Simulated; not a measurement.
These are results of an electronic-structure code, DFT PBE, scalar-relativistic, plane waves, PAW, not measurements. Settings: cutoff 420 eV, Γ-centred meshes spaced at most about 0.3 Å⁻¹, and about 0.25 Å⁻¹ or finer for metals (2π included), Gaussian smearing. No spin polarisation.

These are static total energies at zero pressure.

Problem. Order these relaxed structures of Bi2P by energy, lowest first, with the energy over the lowest of them.
A.

```cif
data_structure
_symmetry_space_group_name_H-M 'C2/m'
_symmetry_Int_Tables_number 12
_cell_length_a 6.6532
_cell_length_b 3.8260
_cell_length_c 6.9037
_cell_angle_alpha 90.000
_cell_angle_beta 109.449
_cell_angle_gamma 90.000
_cell_volume 165.71
loop_
_atom_site_label
_atom_site_type_symbol
_atom_site_symmetry_multiplicity
_atom_site_Wyckoff_symbol
_atom_site_fract_x
_atom_site_fract_y
_atom_site_fract_z
_atom_site_occupancy
Bi1 Bi 4 i 0.76394 0.00000 0.28081 1
P1 P 2 a 0.00000 0.00000 0.00000 1
```

B.

```cif
data_structure
_symmetry_space_group_name_H-M 'Pnnm'
_symmetry_Int_Tables_number 58
_cell_length_a 5.8538
_cell_length_b 7.8006
_cell_length_c 3.7859
_cell_angle_alpha 90.000
_cell_angle_beta 90.000
_cell_angle_gamma 90.000
_cell_volume 172.88
loop_
_atom_site_label
_atom_site_type_symbol
_atom_site_symmetry_multiplicity
_atom_site_Wyckoff_symbol
_atom_site_fract_x
_atom_site_fract_y
_atom_site_fract_z
_atom_site_occupancy
Bi1 Bi 4 g 0.18968 0.35274 0.00000 1
P1 P 2 a 0.00000 0.00000 0.00000 1
```

Solution. A (0 meV/atom), B (44 meV/atom). Forms: A C2/m; B Pnnm. Counting P atoms around Bi (those within 1.25 times the shortest such distance or 1.15 times the sum of covalent radii): A has Bi 3; B has Bi 3. Both come from invented guesses. Even the lowest of the cells shown lies +0.18 eV/atom against the elements.

These runs have no spin–orbit coupling, which can matter for Bi. In C2/m an odd number of electrons in the primitive cell allows no gap without spin; a larger cell or a magnetic state could open one. Cells relaxed within their symmetry can be saddle points. Some structure types and database cells were kept out of the candidates from the start, so a known form may be missing.
